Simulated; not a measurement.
The calculation used an electronic-structure code, DFT PBE, scalar-relativistic, plane waves, PAW. All cells share a 420 eV cutoff and Γ-centred k meshes spaced about 0.3 Å⁻¹ or finer (0.25 for metals, 2π included). No spin polarisation.

A search over trial structures of PC5 gave this relaxed cell.

```yaml
crystal:
  lattice:
    - [4.52543, 0.00000, 0.00000]
    - [-2.26271, 3.91914, 0.00000]
    - [0.00000, 0.00000, 7.90830]
  atoms:
    - { symbol: P, position: [0.00000, 0.00000, 0.35047] }
    - { symbol: P, position: [0.00000, 0.00000, 0.64953] }
    - { symbol: C, position: [0.66667, 0.33333, 0.27720] }
    - { symbol: C, position: [0.63246, 0.63246, 0.28234] }
    - { symbol: C, position: [0.33333, 0.66667, 0.27720] }
    - { symbol: C, position: [0.00000, 0.36754, 0.28234] }
    - { symbol: C, position: [0.36754, 0.00000, 0.28234] }
    - { symbol: C, position: [0.33333, 0.66667, 0.72280] }
    - { symbol: C, position: [0.00000, 0.63246, 0.71766] }
    - { symbol: C, position: [0.66667, 0.33333, 0.72280] }
    - { symbol: C, position: [0.63246, 0.00000, 0.71766] }
    - { symbol: C, position: [0.36754, 0.36754, 0.71766] }
```

Question: Does it survive phonon and random-displacement tests?

Answer: As far as tested, yes. The phonons on a 2×2×1 q mesh of the computed 12-atom cell show no imaginary mode. (Phonon run: 12×12×4 k mesh, Gaussian smearing of 0.10 eV.) After random moves of the atoms it relaxes back. The optical modes at Γ run from 90 to 1315 cm⁻¹, and the highest mode on the mesh lies at 1405 cm⁻¹. P is surrounded by 3 C at 1.75 Å and 1 P at 2.36 Å; around C on a site of symmetry 3 lie 3 C at 1.44 Å; C on a site of symmetry m has 2 C at 1.44 Å and 1 P at 1.75 Å.

No dispersion correction is applied, so the spacing and binding between layers, chains or molecules are poorly described. Phonons of metals hang on the k mesh and the smearing.

Wall-clock times, where recorded: PBE cell relaxation (12 atoms), 55 s on one thread; PBE phonon run, 11 min on 3 threads. They ran on Arm Neoverse V1. Launch command of the longer: `dft run input.yaml --threads 3 --pin off --max-ram 7680MiB --backend cpu --events-out ev --progress --plain --runs-dir out`. Each time covers all that its run computed. The hosts were shared, and the program was a development build.
